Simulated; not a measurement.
TaO2: frozen-core PAW against all-electron methods

```
CELL_PARAMETERS angstrom
3.04401 0.00000 0.00000
-1.52200 2.63619 0.00000
0.00000 0.00000 5.66625
ATOMIC_POSITIONS crystal
Ta 0.00000 0.00000 0.00000
O 0.33333 0.66667 0.19754
O 0.66667 0.33333 0.80246
```

Atoms are numbered in the order listed.

The conventional cell has a = 3.044 Å, b = 3.044 Å, c = 5.666 Å, α = 90.00°, β = 90.00°, γ = 120.00°. Ta (atom 1) is surrounded by 6 O at 2.08 Å. Around O (atom 2) lie 3 Ta at 2.08 Å.

The structure comes from a relaxation in the same program, started in the CdI2 type, and has space group P-3m1. Whether it is a known phase or the ground state wasn't checked.

Spin polarisation is left out, and whether a magnetic state lies lower isn't shown here.

No spin–orbit coupling, which matters for the heavy atoms here.

Methods: DFT, PBE, PAW with the program's default frozen-core files, scalar-relativistic; DFT, PBE, all-electron LAPW, scalar-relativistic.

For PAW: a Γ-centred 16×16×9 k mesh, Fermi–Dirac smearing of 0.05 eV, cutoff 420 eV, no spin polarisation. LAPW targets a basis error of 0.5 meV/atom. The runs share mesh, smearing and spin set-up. Plane-wave (PAW) pressures include the program's estimate of the Pulay term.

Stress and pressure are positive in compression.

Levels count from the Fermi level.

PAW results:

| quantity | PAW |
| --- | --- |
| pressure (GPa) | 0.03 |
| highest filled level at Γ (eV) | -4.074 |
| lowest empty level at Γ (eV) | 0.142 |
| highest filled level at A (eV) | -4.081 |
| lowest empty level at A (eV) | 0.137 |
| highest filled level at L (eV) | -0.711 |
| lowest empty level at L (eV) | 2.452 |

(1) What does full-potential LAPW give for the same quantities?

Answers

(1) 
```json
{"quantity": "pressure (GPa)", "LAPW": "0.15"}
{"quantity": "highest filled level at Γ (eV)", "LAPW": "-4.070"}
{"quantity": "lowest empty level at Γ (eV)", "LAPW": "0.145"}
{"quantity": "highest filled level at A (eV)", "LAPW": "-4.078"}
{"quantity": "lowest empty level at A (eV)", "LAPW": "0.140"}
{"quantity": "highest filled level at L (eV)", "LAPW": "-0.714"}
{"quantity": "lowest empty level at L (eV)", "LAPW": "2.457"}
```

Timing: of two timed runs behind this (inputs of 3 atoms), the shorter took 45 s of wall time and the longer 2.9 min, on one thread of Intel Xeon Platinum 8488C (Sapphire Rapids). Launch command: `dft run input.yaml --threads 1 --pin off --max-ram 3072MiB --backend cpu --events-out ev --progress --plain --runs-dir out`. The hosts were shared with other jobs. The program was a development build.
